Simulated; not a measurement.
**CrSi₈Mo₃: stable or not**

The structure comes from a generated guess, relaxed at this level; another structure or a mixture of phases may lie lower.

All numbers below come from DFT PBE, scalar-relativistic, plane waves, PAW. Settings of the last relaxation (12-atom cell): 420 eV, 12×12×4 k points, Gaussian smearing of 0.10 eV, no spin polarisation.

```
Cr Si Mo
1.0
     3.18806    0.00000    0.00000
     0.00000    3.18806    0.00000
     0.00000    0.00000   15.57749
Cr Si Mo
1 8 3
Cartesian
  1.5940 1.5940 0.0000
  0.0000 0.0000 6.4836
  1.5940 1.5940 10.4383
  0.0000 0.0000 14.3639
  1.5940 1.5940 2.5137
  0.0000 0.0000 9.0939
  1.5940 1.5940 13.0638
  0.0000 0.0000 1.2135
  1.5940 1.5940 5.1392
  0.0000 0.0000 3.8385
  1.5940 1.5940 7.7887
  0.0000 0.0000 11.7390
```

Energies over the elements count from the elements' standard structures at the same level, with no fitted energy shifts.

Q: These tests were run: energy against the elements; random kick, then relaxation without symmetry; phonons on a 2×2×1 q mesh. What do they show?

A:

```
                                         test                         result
                  energy against the elements                  −0.45 eV/atom
random kick, then relaxation without symmetry                        returns
                    phonons on a 2×2×1 q mesh  no imaginary mode on the mesh
```

It fails none of these tests. Whether a mixture of other phases lies lower isn't tested here.

Trial moments died out on the coarse mesh, so the last step has no spin; another magnetic start might hold. The kick test ran on a coarse mesh. The run for the phonons used a 12×12×4 k mesh and Fermi–Dirac smearing of 0.15 eV.

Wall time of the runs, where recorded: PBE single point (12 atoms), 17 s; PBE cell relaxation (2 runs, 12 atoms), 47 to 62 s each; PBE phonon run, 35 min. They ran on 4 threads of Arm Neoverse V1. Launch command: `dft run input.yaml --threads 4 --pin off --max-ram 8192MiB --backend cpu --events-out ev --progress --plain --runs-dir out`. The times give a sense of scale, and aren't a controlled comparison. The hosts were shared, and the program was a development build.
